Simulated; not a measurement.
## Structure optimisation: beryllium, beta-Sn type

These are results of DFT, LDA (PW92), plane waves (420 eV) with PAW, scalar-relativistic, not measurements. (PAW data from PBE, frozen cores regenerated.)

k-point mesh 16×16×11, Fermi-Dirac smearing 0.1 eV, no spin polarisation. Cell and atoms relax.

Starting structure:

```yaml
crystal:
  lattice:
    - [-1.98325, 1.98325, 1.08285]
    - [1.98325, -1.98325, 1.08285]
    - [1.98325, 1.98325, -1.08285]
  atoms:
    - { symbol: Be, position: [0.00000, 0.00000, 0.00000] }
    - { symbol: Be, position: [0.75000, 0.25000, 0.50000] }
```

**Question.** The pressure at the start is 3.1 GPa. By how much does the volume change?

**Answer.** From 8.52 to 7.55 Å³ per atom, -11.4 %. The final cell has a = 2.229 Å, c = 3.510 Å (c/a = 1.575).

The cell has left the beta-Sn structure type; it ends in P6_3/mmc.

**Question.** How much energy does the relaxation gain?

**Answer.** 803.9 meV per atom.

The k-point mesh keeps fewer symmetry operations than the starting structure has, so the cell can leave it.

Time and hardware: the run behind this (2 atoms in its input) took 51 s on 2 threads (processor not recorded). The program was a development build.
